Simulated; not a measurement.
**YbP: levels along high-symmetry lines**

```yaml
crystal:
  lattice:
    - [0.00000, 3.14409, 3.14409]
    - [3.14409, 0.00000, 3.14409]
    - [3.14409, 3.14409, 0.00000]
  atoms:
    - { symbol: Yb, position: [0.00000, 0.00000, 0.00000] }
    - { symbol: P, position: [0.25000, 0.25000, 0.25000] }
```

Atoms are numbered in the order listed.

The conventional cell has a = 6.288 Å, b = 6.288 Å, c = 6.288 Å, α = 90.00°, β = 90.00°, γ = 90.00°. Yb (atom 1) is surrounded by 4 P at 2.72 Å. P (atom 2) has 4 Yb at 2.72 Å as nearest neighbours.

The cell was built from the zincblende type and relaxed in the same program, and has space group F-43m; it needn't be a known or the stable phase.

Semilocal functionals without a Hubbard term describe localised f shells poorly; where the shell is localised, the real material differs.

No spin–orbit coupling, which matters for the heavy atoms here.

Computed with DFT, PBE, all-electron LAPW, scalar-relativistic.

Numerical set-up: a Γ-centred 9×9×9 k mesh, Fermi–Dirac smearing of 0.05 eV, basis error target 0.5 meV/atom, no spin polarisation.

Points in fractions of the reciprocal vectors of this cell: Γ (0, 0, 0), X (-0.5, -0.5, 0), U (-0.375, -0.375, 0.25), K (-0.375, 0, 0.375), L (0, 0, 0.5), W (-0.5, -0.25, 0.25). The path joins them by straight lines in the order Γ–X–U–K–Γ–L–W–X; legs that retrace an earlier one aren't tabulated. Energies are in eV from the Fermi level.

(1) Metal or insulator at this level of theory?

(2) Tabulate bands 22 to 27, counted from the lowest band of the run, along the path.

Results:

(1) No gap opens: metallic or semimetallic.

(2) 
```csv
k (1/Å),point,band 22,band 23,band 24,band 25,band 26,band 27
0.00,Γ,-0.19,-0.19,-0.19,2.87,4.35,4.35
0.25,,-0.28,-0.16,-0.16,3.54,3.91,4.51
0.50,,-0.33,-0.08,-0.08,2.83,4.96,5.22
0.75,,-0.35,0.04,0.04,2.19,4.28,5.54
1.00,X,-0.35,0.12,0.12,2.00,3.63,5.64
1.09,,-0.35,0.07,0.11,2.02,3.66,5.48
1.18,,-0.35,-0.03,0.10,2.07,3.76,5.24
1.26,,-0.35,-0.13,0.09,2.17,3.90,4.97
1.35,U,-0.35,-0.20,0.07,2.32,4.07,4.70
1.51,,-0.35,-0.22,0.05,2.40,4.07,4.77
1.66,,-0.35,-0.23,0.03,2.43,4.03,4.92
1.81,,-0.35,-0.22,0.05,2.40,4.07,4.77
1.96,K,-0.35,-0.20,0.07,2.32,4.07,4.70
2.23,,-0.34,-0.28,0.01,3.22,3.98,4.56
2.49,,-0.34,-0.21,-0.06,3.71,4.40,4.67
2.76,,-0.29,-0.17,-0.15,3.67,4.01,4.34
3.02,Γ,-0.19,-0.19,-0.19,2.87,4.35,4.35
3.24,,-0.27,-0.17,-0.17,3.43,4.22,4.22
3.46,,-0.35,-0.12,-0.12,4.12,4.12,4.37
3.67,,-0.35,-0.10,-0.10,4.30,4.36,4.36
3.89,L,-0.35,-0.10,-0.10,3.97,4.67,4.67
4.07,,-0.35,-0.17,-0.07,3.70,4.40,4.61
4.24,,-0.34,-0.24,-0.01,3.02,4.15,4.69
4.42,,-0.35,-0.23,0.03,2.43,4.03,4.92
4.60,W,-0.36,-0.20,0.04,2.21,4.01,5.18
4.72,,-0.36,-0.18,0.05,2.18,3.96,5.22
4.85,,-0.36,-0.10,0.08,2.11,3.83,5.32
4.97,,-0.35,0.04,0.10,2.03,3.69,5.48
5.10,X,-0.35,0.12,0.12,2.00,3.63,5.64
```

Time and hardware: the run behind this (2 atoms in its input) took 40 s on one thread (processor not recorded). The program was a development build.
